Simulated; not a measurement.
## Structure optimisation: zinc, dhcp

Computed with DFT, PBEsol, plane waves (420 eV) with PAW, scalar-relativistic. The PAW files were generated under PBE, with cores re-solved for the functional.

k-point mesh 13×13×4, Fermi-Dirac smearing 0.1 eV, no spin polarisation. Cell and atoms relax.

Starting structure:

```yaml
crystal:
  lattice:
    - [2.7811174557, 0.0, 0.0]
    - [-1.3905587278, 2.4085183675, 0.0]
    - [0.0, 0.0, 9.0831296103]
  atoms:
    - { symbol: Zn, position: [0.0, 0.0, 0.0] }
    - { symbol: Zn, position: [0.0, 0.0, 0.5] }
    - { symbol: Zn, position: [0.3333333333, 0.6666666667, 0.25] }
    - { symbol: Zn, position: [0.6666666667, 0.3333333333, 0.75] }
hamiltonian:
  xc: pbesol
  pseudopotentials:
    kind: paw
    paw:
      Zn: "pseudopotentials/Zn.paw"
basis:
  ecutwfc: 420
  fft_grid_basis: typed
kpoints:
  mp_grid: { grid: [13, 13, 4], shift: [0, 0, 0] }
magnetization:
  spin_polarized: false
scf:
  occupations: { method: fermi_dirac, width: 0.1 }
relax:
  max_steps: 60
  f_tol: 0.01
  cell: {}
```

Q: What cell does the relaxation end in?

A: P6_3/mmc with a = 2.606 Å, c = 9.658 Å (c/a = 3.705); 14.21 Å³ per atom against 15.21 at the start (-6.6 %).

Q: How much energy does the relaxation gain?

A: 43.2 meV per atom.

Timing: the PBEsol relaxation behind this (4 atoms in its input) needed 14 s of wall time on 2 threads of AMD EPYC 9R45 (Zen 5). The command was `dft run input.yaml --threads 2 --pin off --max-ram 5120MiB --backend cpu --events-out ev --progress --plain --runs-dir out`. The host was shared, so the time is rough. The program was a development build.
